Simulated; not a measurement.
# Two states of VF3

```
CELL_PARAMETERS angstrom
0.00000 3.82892 3.82892
3.82892 0.00000 3.82892
3.82892 3.82892 0.00000
ATOMIC_POSITIONS crystal
V 0.00000 0.00000 0.00000
V 0.50000 0.50000 0.50000
F 0.75000 0.25000 0.25000
F 0.25000 0.75000 0.75000
F 0.25000 0.75000 0.25000
F 0.75000 0.25000 0.75000
F 0.25000 0.25000 0.75000
F 0.75000 0.75000 0.25000
```

The numbers come from plane-wave PAW DFT: r2SCAN, 500 eV, 5×5×5 Γ-centred k points, fermi-dirac occupations (width 0.1 eV). Nothing was relaxed.

State A: V1 up, V2 up (collinear spin). State B: V1 up, V2 down (collinear spin).

**Question.** Compare the two self-consistent states.

**Answer.** State A is lower by 0.6 meV an atom at zero smearing; in free energy at this smearing B lies +3.5 meV an atom from A. So small a gap isn't resolved on this mesh where a state is a metal.

```json
{"state": "A", "free energy (meV/atom)": "0.0", "largest moment in a small sphere (μB)": "1.53", "net moment (μB/cell)": "4.00", "gap on mesh (eV)": "0.09 (under the smearing)", "pressure (GPa)": "2.6", "largest force (eV/Å)": "0.42"}
{"state": "B", "free energy (meV/atom)": "3.5", "largest moment in a small sphere (μB)": "1.48", "net moment (μB/cell)": "0.00", "gap on mesh (eV)": "0.77", "pressure (GPa)": "2.9", "largest force (eV/Å)": "0.01"}
```

Origin: a known structure type with other elements, at an estimated volume, so it need not be a known compound. Caveats: the state breaks the symmetry of the cell; semilocal functionals often miss the gap of such magnets; an odd or shifted mesh can miss the band edges, so this level's true gap may be smaller.

Timing: of two timed runs behind this (inputs of 8 atoms), the shorter needed 5.5 min of wall time and the longer 6.4 min, on one thread (processor not recorded). The program was a development build.
